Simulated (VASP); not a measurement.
# PbTe: relaxation of the cell

PbTe, Fm-3m (no. 225), 2 atoms in the cell. PBE0; PAW potentials Pb_d, Te (PBE set).

The cell is changed on purpose: volume scaled by 1.03.

What the run is for: cell; Relaxation passes: 2.

## Input

INCAR.step1:
```
ALGO = Normal
EDIFF = 1E-5
EFERMI = MIDGAP
ENCUT = 540
GGA = PE
GGA_COMPAT = False
ISIF = 2
ISMEAR = 0
KPAR = 8
LASPH = True
LCHARG = False
LREAL = False
LWAVE = True
NELM = 120
PREC = Accurate
SIGMA = 0.03
```

INCAR.step2, as INCAR.step1 but for:
```
- EDIFF = 1E-5
- ISIF = 2
+ AEXX = 0.25
+ EDIFF = 1E-7
+ EDIFFG = -0.002
+ IBRION = 2
+ ISIF = 3
+ LHFCALC = True
+ NELMIN = 4
+ NSW = 80
+ PRECFOCK = Normal
```

INCAR.step4, as INCAR.step2 but for:
```
- EDIFFG = -0.002
- IBRION = 2
- ISIF = 3
- LWAVE = True
- NELMIN = 4
- NSW = 80
+ ISIF = 2
+ LWAVE = False
```

KPOINTS:
```
Automatic mesh
0
Gamma
  6 6 6
  0 0 0
```

POSCAR.step1:
```
TePb
1.0
    0.0000000000      3.2629921796      3.2629921796
    3.2629921796      0.0000000000      3.2629921796
    3.2629921796      3.2629921796      0.0000000000
Pb Te
1 1
Direct
    0.0000000000      0.0000000000      0.0000000000
    0.5000000000      0.5000000000      0.5000000000
```

Commands (each step's output is kept before the next begins):
```
cat potpaw_PBE.64/Pb_d/POTCAR potpaw_PBE.64/Te/POTCAR > POTCAR
cp INCAR.step1 INCAR
cp POSCAR.step1 POSCAR
mpirun -np 8 vasp_std > vasp.out
cp INCAR.step2 INCAR
mpirun -np 8 vasp_std > vasp.out
cp CONTCAR POSCAR
mpirun -np 8 vasp_std > vasp.out
cp CONTCAR POSCAR
cp INCAR.step4 INCAR
mpirun -np 8 vasp_std > vasp.out
```

## Result

- Volume (A^3): 68.944
- Pressure left (GPa): 0.00
- Ionic steps: 4
- SCF steps in all: 55

Ionic steps (each pass sets up its plane waves anew for its first cell):

| Pass | Step | Energy (eV) | Volume (A^3/atom) | Pressure (GPa) | SCF steps |
|---|---|---|---|---|---|
| 1 | 1 | -9.96820 | 34.7415 | -0.33 | 15 |
| 1 | 2 | -9.96869 | 34.3870 | 0.10 | 13 |
| 1 | 3 | -9.96875 | 34.4718 | 0.01 | 10 |
| 2 | 4 | -9.96863 | 34.4718 | 0.00 | 4 |

The volume after each pass is 34.4718, 34.4718 A^3/atom.

VASP 6.6.1 took 1660 s on 8 cores (Intel Xeon 6975P-C (Granite Rapids)), a shared host.
